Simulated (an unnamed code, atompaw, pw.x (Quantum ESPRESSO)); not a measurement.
# zinc (Zn): does the PAW (atompaw) potential hold in the solid?

Zn, PAW, made with atompaw 4.2.0.5 (PBEsol, scalar-relativistic). Core [Ar], reference 3d10 4s2 4p0. Waves: 4s (bound): rc 2.30 bohr; 4s channel at 0.4 Ry: rc 2.30 bohr; 4p (bound, empty): rc 2.30 bohr; 4p channel at 0.85 Ry: rc 2.10 bohr; 3d (bound): rc 1.25 bohr; 3d channel at -0.4 Ry: rc 1.25 bohr. Local part: troulliermartins scheme with l = 3 at -0.5 Ry, radius 1.95 bohr. Core correction: smooth core density matched at 2.20 bohr. Augmentation charge: gaussian compensation charge, radius 2.10 bohr; PAW radius 2.30 bohr; waves and projectors: custom rrkj gramschmidtortho.

Atomic tests: cutoffs needed: 90 Ry and 140 Ry (the cutoffs (Ry, on a coarse ladder) from which the occupation-weighted sum of valence levels, in a spherical-Bessel basis at the reference potential, stays within 10 and 1 mRy of its value at 400 Ry); ghost test: no extra level below or beside the all-electron valence levels (s, p, d, f tested) (spherical-Bessel basis up to 400 Ry, 20 bohr box); lowest eigenvalue of the overlap operator: 0.35 (s channel).

Crystal test: bcc Zn in pw.x 7.5, no spin, 15³ k-points, Fermi–Dirac smearing 0.01 Ry, cutoffs 170/900 Ry. The reference is all-electron LAPW (unnamed code) with the same functional, mesh and smearing; V0 and B0 come from Birch–Murnaghan fits to the pressures at five volumes. Errors are pseudo minus all-electron; Δ is the rms difference of the E(V) curves that follow from these fits, minima aligned, over ±6 % about the mean V0. Mesh and smearing are coarse, so the numbers serve the comparison and aren't converged zero-temperature values; the lattice is a test structure that the element need not adopt.

All-electron: a0 = 3.060 Å (V0 = 14.33 Å³/atom), B0 = 82.5 GPa.

**Question.** How far does the potential miss the all-electron equation of state?

**Answer.** mean pressure error (GPa): -1.00; a0 (Å): 3.048; a0 error (%): -0.39; B0 error (%): +5.0; Δ (meV/atom): 3.1.

```
V (Å³/atom)  P all-electron (GPa)  P pseudo (GPa)
     13.448                  6.17            5.12
     13.802                  3.40            2.37
     14.156                  1.02            0.02
     14.510                 -1.02           -1.99
     14.864                 -2.76           -3.70
```

**Question.** At the middle volume, how do free energy and pressure move when the wave cutoff is lowered (ecutrho held at 900 Ry)?

**Answer.**

| cutoff (Ry) | shift of F (meV/atom) | shift of P (GPa) |
| --- | --- | --- |
| 76 | +154.5 | +0.44 |
| 102 | +45.7 | -2.94 |
| 136 | +10.3 | +0.14 |

The run at the middle volume (120 k-points, 9 iterations) took about 60 s on one core of a shared host (Intel(R) Xeon(R) 6975P-C, 192 threads, 378 GiB, load 41).
